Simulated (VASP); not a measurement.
AlP: band structure with PBE0

The system is AlP.

```
Al P
1.0
     3.86997    0.00000    0.00000
     0.00000    5.47297    0.00000
     0.00000    0.00000    3.94133
Al P
2 2
Direct
  0.00000 0.00000 0.00000
  0.50000 0.50000 0.50000
  0.00000 0.25000 0.50000
  0.50000 0.75000 0.00000
```

The cell was built by a generator and isn't the measured one.

| Property | Result |
| --- | --- |
| Program | VASP 6.6.1 |
| Task | band structure |
| Functional | PBE0 |
| Potentials or basis | VASP PAW PBE potentials, release 64 (Al, P) |
| Cutoff | 520 eV |
| k mesh | 5 × 4 × 5 |
| Occupations | gaussian, width 0.02 eV |
| Spin | no spin polarisation |
| Grid for exact exchange (PRECFOCK) | Normal |
| Exchange at q = 0 | truncated |
| Further INCAR settings | ALGO = Normal; EDIFF = 1e-07 |

```
Pressure                : -1.8 GPa
Largest force           : 0.137 eV/Å
Band gap on the k mesh  : 2.92 eV
Band gap along the path : 2.92 eV
```

Forces in eV/Å, atoms in the order of the input:
```
Al   0.000  0.137  0.000
Al   0.000  0.137  0.000
P    0.000 -0.137  0.000
P    0.000 -0.137  0.000
```

Stress tensor (GPa, compression positive):
```
-0.37  0.00  0.00
 0.00 -1.47  0.00
 0.00  0.00 -3.55
```

Levels at the corners of the path, in eV from the valence-band top:
| point | band 6 | band 7 | band 8 | band 9 | band 10 | band 11 |
| --- | --- | --- | --- | --- | --- | --- |
| Γ | -0.10 | -0.04 | 0.00 | 2.92 | 3.85 | 4.60 |
| X | -3.09 | -0.98 | -0.98 | 5.29 | 5.29 | 7.78 |
| X | -3.09 | -0.98 | -0.98 | 5.29 | 5.29 | 7.78 |
| M | -2.32 | -2.30 | -2.30 | 2.95 | 2.95 | 3.90 |
| M | -2.32 | -2.30 | -2.30 | 2.95 | 2.95 | 3.90 |
| Γ | -0.10 | -0.04 | 0.00 | 2.92 | 3.85 | 4.60 |
| Γ | -0.10 | -0.04 | 0.00 | 2.92 | 3.85 | 4.60 |
| Z | -1.56 | -1.42 | -1.42 | 4.27 | 4.27 | 5.61 |
| Z | -1.56 | -1.42 | -1.42 | 4.27 | 4.27 | 5.61 |
| R | -0.90 | -0.79 | -0.79 | 4.26 | 4.26 | 6.42 |
| R | -0.90 | -0.79 | -0.79 | 4.26 | 4.26 | 6.42 |
| A | -3.47 | -3.07 | -3.07 | 5.88 | 5.88 | 7.67 |
| A | -3.47 | -3.07 | -3.07 | 5.88 | 5.88 | 7.69 |
| Z | -1.56 | -1.42 | -1.42 | 4.27 | 4.27 | 5.61 |
| X | -3.09 | -0.98 | -0.98 | 5.29 | 5.29 | 7.78 |
| R | -0.90 | -0.79 | -0.79 | 4.26 | 4.26 | 6.42 |
| M | -2.32 | -2.30 | -2.30 | 2.95 | 2.95 | 3.90 |
| A | -3.47 | -3.07 | -3.07 | 5.88 | 5.88 | 7.67 |

Run time: 14 min on 4 MPI ranks on Intel(R) Xeon(R) 6975P-C (Granite Rapids), on a shared host, peak memory 0.3 GiB a rank.

Caveat: the PAW data sets were made with another functional, which shifts forces and pressure a little.
